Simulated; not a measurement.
Method: DFT PBE, scalar-relativistic, plane waves, PAW. All cells share a 420 eV cutoff and Γ-centred k meshes spaced about 0.3 Å⁻¹ or finer (0.25 for metals, 2π included). No spin polarisation. Cell and atoms relax within the symmetry of the start, first on a coarse mesh.

One candidate of a structure search for ZnCd₃Se₃S was built on the sites of a database cell of TaCu3Se3S (R3m), with a guessed size:

```cif
data_structure
_symmetry_space_group_name_H-M 'R3m:H'
_symmetry_Int_Tables_number 160
_cell_length_a 8.4548
_cell_length_b 8.4548
_cell_length_c 10.5184
_cell_angle_alpha 90.000
_cell_angle_beta 90.000
_cell_angle_gamma 120.000
_cell_volume 651.16
loop_
_atom_site_label
_atom_site_type_symbol
_atom_site_symmetry_multiplicity
_atom_site_Wyckoff_symbol
_atom_site_fract_x
_atom_site_fract_y
_atom_site_fract_z
_atom_site_occupancy
Zn1 Zn 3 a 0.33333 0.66667 0.66620 1
Cd1 Cd 9 b 0.66090 0.83045 0.83675 1
Se1 Se 9 b 0.49818 0.99636 0.25217 1
S1 S 3 a 0.33333 0.66667 0.90039 1
```

Q: Where does the relaxation end?

A: It goes from R3m at 27.1 Å³/atom to R3m at 31.3 Å³/atom. Conventional cell: a = 8.830 Å, c = 11.131 Å. Around Zn lie 1 S at 2.41 Å, 3 Se at 2.57 Å and 6 Cd at 3.14–3.17 Å; around Cd lie 1 S at 2.58 Å, 3 Se at 2.70–2.71 Å and 2 Zn at 3.14–3.17 Å; Se is surrounded by 1 Zn at 2.57 Å and 3 Cd at 2.70–2.71 Å; around S lie 1 Zn at 2.41 Å and 3 Cd at 2.58 Å.

```cif
data_structure
_symmetry_space_group_name_H-M 'R3m:H'
_symmetry_Int_Tables_number 160
_cell_length_a 8.8297
_cell_length_b 8.8297
_cell_length_c 11.1314
_cell_angle_alpha 90.000
_cell_angle_beta 90.000
_cell_angle_gamma 120.000
_cell_volume 751.57
loop_
_atom_site_label
_atom_site_type_symbol
_atom_site_symmetry_multiplicity
_atom_site_Wyckoff_symbol
_atom_site_fract_x
_atom_site_fract_y
_atom_site_fract_z
_atom_site_occupancy
Zn1 Zn 3 a 0.33333 0.66667 0.66528 1
Cd1 Cd 9 b 0.66480 0.83240 0.83623 1
Se1 Se 9 b 0.50700 0.01400 0.25927 1
S1 S 3 a 0.33333 0.66667 0.88155 1
```

Q: Compare it with the best structure found for ZnCd₃Se₃S at this level.

A: It lies 111 meV/atom above the lowest cell, which is no proven ground state. Space group R3m (No. 160), trigonal, a = 8.511 Å, c = 10.376 Å. Around Zn lie 1 S at 2.39 Å and 3 Se at 2.50 Å; Cd has 1 S at 2.59 Å and 3 Se at 2.66–2.67 Å; Se is surrounded by 1 Zn at 2.50 Å and 3 Cd at 2.66–2.67 Å; around S lie 1 Zn at 2.39 Å and 3 Cd at 2.59 Å. Counting S or Se atoms around Cd and Zn (for each partner element, those within 1.25 times its shortest distance or 1.15 times the sum of covalent radii, where it is the nearest in units of that sum or under 1.3), the guess's end and the lowest cell both have Zn 4, Cd 4. The lowest cell has 27.1 Å³/atom and a gap of 0.70 eV on its mesh, against a gap of 1.00 eV for the guess's end.

Kohn–Sham gaps at this level usually fall short of measured ones. The guess's end is held by its symmetry and can be a saddle point. Some structure types and database cells were kept out of the candidates from the start, so a known form may be missing.

Cost: 3 of the runs behind this (PBE cell relaxation; inputs of 8 atoms) took 26 s to 4.1 min of wall time each, on one thread of Intel Xeon Platinum 8259CL (Skylake/Cascade Lake). Launch command: `dft run input.yaml --threads 1 --pin off --max-ram 2560MiB --backend cpu --events-out ev --progress --plain --runs-dir out`. The hosts were shared, and the program was a development build.
